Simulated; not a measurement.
Computed properties of CSnFF (chair-type functionalised monolayer)

All numbers come from an electronic-structure code. All values are calculated for a non-magnetic cell, which may be hypothetical.

CSnFF (chair-type functionalised monolayer), relaxed with r2SCAN. The sheet's in-plane cell has a = 3.673 Å, b = 3.673 Å (γ = 120.0°), and its outermost atoms lie 3.94 Å apart along the normal. Around C lie 1 F at 1.42 Å; around Sn lie 1 F at 1.90 Å; around F lie 1 C at 1.42 Å; around F lie 1 Sn at 1.90 Å.

```yaml
crystal:
  lattice:
    - [3.67322, 0.00000, 0.00000]
    - [-1.83661, 3.18111, 0.00000]
    - [0.00000, 0.00000, 31.15693]
  atoms:
    - { symbol: C, position: [0.33333, 0.66667, 0.33012] }
    - { symbol: Sn, position: [0.66667, 0.33333, 0.31035] }
    - { symbol: F, position: [0.33333, 0.66667, 0.37562] }
    - { symbol: F, position: [0.66667, 0.33333, 0.24922] }
```
Periodic in the plane only; c spans the vacuum.

Relaxed lattice by functional, symmetry kept:

| functional | k mesh | a (Å) | thickness (Å) |
| --- | --- | --- | --- |
| PBE | 12×12×1 | 3.719 | 3.98 |
| r2SCAN | 12×12×1 | 3.673 | 3.94 |
| PBEsol | 12×12×1 | 3.671 | 3.95 |
| LDA | 12×12×1 | 3.630 | 3.92 |
| HSE06 | 6×6×1 | 3.660 | 3.92 |

Band edges at fixed r2SCAN geometry:
```tsv
level	k mesh	gap (eV)	kind	edges	least direct gap (eV)
LDA	12×12×1	1.08	direct	Γ	1.08
PBE	12×12×1	1.19	direct	Γ	1.19
PBE+SOC	12×12×1	1.15	direct	Γ	1.15
r2SCAN	12×12×1	1.41	direct	Γ	1.41
HSE06	6×6×1	2.18	direct	Γ	2.18
HSE06+SOC	6×6×1	2.13	direct	Γ	2.13
PBE0	6×6×1	2.87	direct	Γ	2.87
LC-ωPBE	6×6×1 alone	7.24	direct	Γ	7.24
Hartree-Fock	6×6×1	8.61	direct	Γ	8.61
```
PBE, PBE+SOC: smearing of 0.02 eV; the others have fixed occupations.
Wave cutoffs: 420 eV, 500 eV (r2SCAN).
A mesh marked alone had no extra points solved.

The HSE06 gap is direct at Γ: 2.18 eV. Spin-orbit coupling changes the PBE gap by -0.038 eV, to 1.15 eV. Spin-orbit coupling changes the HSE06 gap by -0.051 eV, to 2.13 eV.

r2SCAN covers 22 % of the step from PBE to HSE06, while HSE06 needs about 9 times r2SCAN's rough cost (on a coarser mesh). For gaps to 0.1 eV, spin-orbit coupling (up to 0.05 eV here) is at the margin. All these functionals give a gap of the same kind, direct.

Only the levels marked +SOC include spin-orbit coupling.

For some runs the program warns that the potential is rough where the density is thin, which bears on empty states near the vacuum.

Run times: 14 timed runs behind this (inputs of 4 atoms) needed 5.4 s to 9.8 min of wall time each (median 46 s), on 4 threads of Arm Neoverse V2. For example: LDA single point, 5.4 s; r2SCAN single point, 12 s; PBEsol relaxation, 26 s; r2SCAN relaxation, 49 s; HSE06 single point, 1.9 min; HSE06 relaxation, 6.4 min. Launch command: `dft run input.yaml --threads 4 --pin off --max-ram 5529MiB --backend cpu --events-out ev --progress --plain --runs-dir out`. Each time covers all that its run computed. The hosts were shared, so the times are rough. The program was a development build.
